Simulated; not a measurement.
Method: DFT PBE, scalar-relativistic, plane waves, PAW. Cutoff 420 eV, Γ-centred meshes of about 0.25 Å⁻¹ or finer for metals and 0.3 Å⁻¹ for insulators (2π included), Gaussian smearing. Collinear spin where magnetic atoms keep a moment.

Temperature and zero-point effects are left out.

Two forms of RuAuCl₄ were relaxed alike.

A. (ferromagnetic moments up to 0.4 μB)

```
CELL_PARAMETERS angstrom
4.05389 -5.21053 0.00000
4.05389 5.21053 0.00000
0.00000 0.00000 3.69850
ATOMIC_POSITIONS crystal
Ru 0.50000 0.50000 0.50000
Au 0.00000 0.00000 0.00000
Cl 0.20894 0.20894 0.50000
Cl 0.79106 0.79106 0.50000
Cl 0.64803 0.35197 0.00000
Cl 0.35197 0.64803 0.00000
```

B. (ferromagnetic moments up to 0.4 μB)

```
CELL_PARAMETERS angstrom
5.55767 0.00000 0.00000
0.00000 5.55767 0.00000
0.00000 0.00000 5.55767
ATOMIC_POSITIONS crystal
Ru 0.50000 0.50000 0.50000
Au 0.00000 0.00000 0.00000
Cl 0.26612 0.26612 0.26612
Cl 0.73388 0.73388 0.26612
Cl 0.73388 0.26612 0.73388
Cl 0.26612 0.73388 0.73388
```

Question: Which is lower in energy, and by how much?

Answer: A is lower, by 295 meV/atom. A has space group Cmmm (No. 65), 26.0 Å³/atom and no gap on its mesh; B has space group P-43m (No. 215), 28.6 Å³/atom and no gap. Counting Cl atoms around Au and Ru (those within 1.25 times the shortest such distance or 1.15 times the sum of covalent radii), A has Ru 6, Au 4 and B has Ru 4, Au 4. Both come from trial cells of a structure search.

No dispersion correction is applied, so the spacing and binding between layers, chains or molecules are poorly described (Cmmm), and this can change margins and order among such cells. These runs have no spin–orbit coupling, which can matter for Au. The magnetic state reached may not be the lowest. Cells relaxed within their symmetry can be saddle points. Some candidate types were left out of the draw beforehand, so a known form may be missing.

Cost: of two of the runs behind this (PBE cell relaxation; inputs of 6 atoms), the shorter took 5.9 min of wall time and the longer 17 min, on one thread of Intel Xeon at 2.5 GHz (Skylake/Cascade Lake). Launch command: `dft run input.yaml --threads 1 --pin off --max-ram 2560MiB --backend cpu --events-out ev --progress --plain --runs-dir out`. The hosts were shared with other jobs. The program was a development build.
